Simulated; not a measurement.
Method: r2SCAN, no spin polarisation; PAW, plane waves to 500 eV, 3×3×3 (shifted by 0.5, 0.5, 0 steps) mesh, fermi-dirac occupations (width 0.035 eV), atoms fixed.

Computed maps in the lattice plane spanned by a (left to right, 7.91 Å, 24 points from zero) and b (bottom to top, 7.90 Å, 24 points from zero), 120° apart, at height 0.253 along c. The fields are smooth PAW ones with compensation charges, not the true ones near nuclei.

Valence density. Digits on a logarithmic scale: 0 up to 0.03 e/Å³, each further digit a factor of 1.6, 9 from 1.3 e/Å³ up:
```
223457776420024678765332
234689987421257999875322
246899997422479989864311
357984986323689069853111
468978974224799898642002
468999752125799986420002
468887531024678764200002
456654210023555532000002
234432111112333210000001
112112233221111112222100
000134555321000234554210
001357776421013567765310
013689997531135788876310
136898997521357888886310
257980996422478747875200
368989975213688538874101
468999753124788788752002
467887531025788887530002
456664310024678765300002
344432100023556542000002
233321000012333210000011
232211111111110001111112
332222333210000123333222
322234554320002456654323
```

ELF. Ten even steps from '0' (0.00) to '9' (0.90):
```
001689999730048999986200
016899999820289999996100
158987899700699758986100
489953898302898238985000
799857997006997589972002
799999982017999999740004
799999830027999997400015
789986200015888862000003
577630000001465300000001
121000243100010001342000
000026887510000158886200
001589999730003899998500
027999999840048999999710
169996799820289965899600
489952799600799301899400
799846998203996004997101
799989985007996249983003
789999861028999899950004
688887510027999998500003
355553100015899872000001
011100000001465200000000
000000011000000001231000
000003565200000146764100
100157888620003788886100
```

**Question.** The cell is Cs2ThCl6. Which atoms lie within 0.2 Å of this plane, and where (fractions of a and b)?

**Answer.** Cl at (0.19, 0.82), Cl at (0.20, 0.37), Cl at (0.64, 0.83), Cs at (0.66, 0.35). The whole cell:
```xyz
9
Lattice="7.9111 -0.0137 0.0578 -3.9674 6.8290 -0.0221 0.0458 0.0062 6.3007" Properties=species:S:1:pos:R:3 pbc="T T T"
Th   -0.0236    0.0675    0.0767
Cl   -1.7304    5.6078    1.4727
Cl    0.0985    2.5344    1.6846
Cl    1.7646    5.6804    1.6157
Cl    5.9108    1.1996    4.7577
Cl    2.2746    1.2044    4.6344
Cl    4.2478    4.3438    4.6879
Cs    0.1236    4.5181    4.6542
Cs    3.8383    2.3605    1.7462
```

Origin: a known structure type with other elements, at an estimated volume, so it need not be a known compound. Caveats: atoms or cell far from equilibrium.

Timing: the run behind this (9 atoms in its input) took 31 s on one thread (processor not recorded). The program was a development build.
